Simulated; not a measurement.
Level of theory: DFT PBE, scalar-relativistic, plane waves, PAW. All cells share a 420 eV cutoff and Γ-centred k meshes spaced at most about 0.3 Å⁻¹ (about 0.25 or finer for metals, 2π included). No spin polarisation in the final relaxations.

Temperature and zero-point effects are left out. All come from trial cells, and lower structures may exist.

**Question.** These unrelaxed guesses for SrZrO₂ are each relaxed within their symmetry. Order them by the energy at which they end, lowest first.
A.

```
Sr Zr O
1.0
     5.40103    0.00000    0.00000
     0.00000    3.56723    3.37006
     0.00000   -3.56723    3.37006
Sr Zr O
1 1 2
Direct
  0.50000 0.88431 0.88431
  0.00000 0.94964 0.94964
  0.50000 0.32384 0.77400
  0.50000 0.77400 0.32384
```

B.

```
Sr Zr O
1.0
     3.35224    0.00000    0.00000
     0.00000    3.35224    0.00000
     0.00000    0.00000    4.71521
Sr Zr O
1 1 2
Direct
  0.50000 0.50000 0.50000
  0.00000 0.00000 0.00000
  0.00000 0.00000 0.50000
  0.50000 0.50000 0.00000
```

C.

```
Sr Zr O
1.0
     4.07267    0.00000    0.00000
     0.00000    4.07267    0.00000
     0.00000    0.00000    3.59463
Sr Zr O
1 1 2
Direct
  0.50000 0.50000 0.50000
  0.00000 0.00000 0.00000
  0.50000 0.00000 0.00000
  0.00000 0.50000 0.00000
```

D.

```
Sr Zr O
1.0
     2.71334    0.00000    0.00000
     0.00000    4.53354    0.00000
     0.00000    0.00000    5.73891
Sr Zr O
1 1 2
Cartesian
  0.0000 0.0000 0.0000
  1.3567 2.2668 2.8695
  0.0000 2.7862 0.0000
  0.0000 1.7473 0.0000
```

**Answer.** C (ends in P4/mmm, 0 meV/atom), A (ends in Cmmm, 0.36 eV/atom), B (ends in P4/mmm, 0.41 eV/atom), D (ends in P4/mmm, 0.76 eV/atom).

A magnetic state wasn't ruled out in cells without spin, among them P4/mmm at 15.4 Å³/atom. Cells relaxed within their symmetry can be saddle points. Some candidate types were left out of the draw beforehand, so a known form may be missing.

Time and hardware: 4 of the runs behind this (PBE cell relaxation; inputs of 4 atoms) took 66 s to 2.4 min of wall time each, on one thread of Arm Neoverse V1. Launch command: `dft run input.yaml --threads 1 --pin off --max-ram 2560MiB --backend cpu --events-out ev --progress --plain --runs-dir out`. The hosts were shared, so the times are rough. The program was a development build.
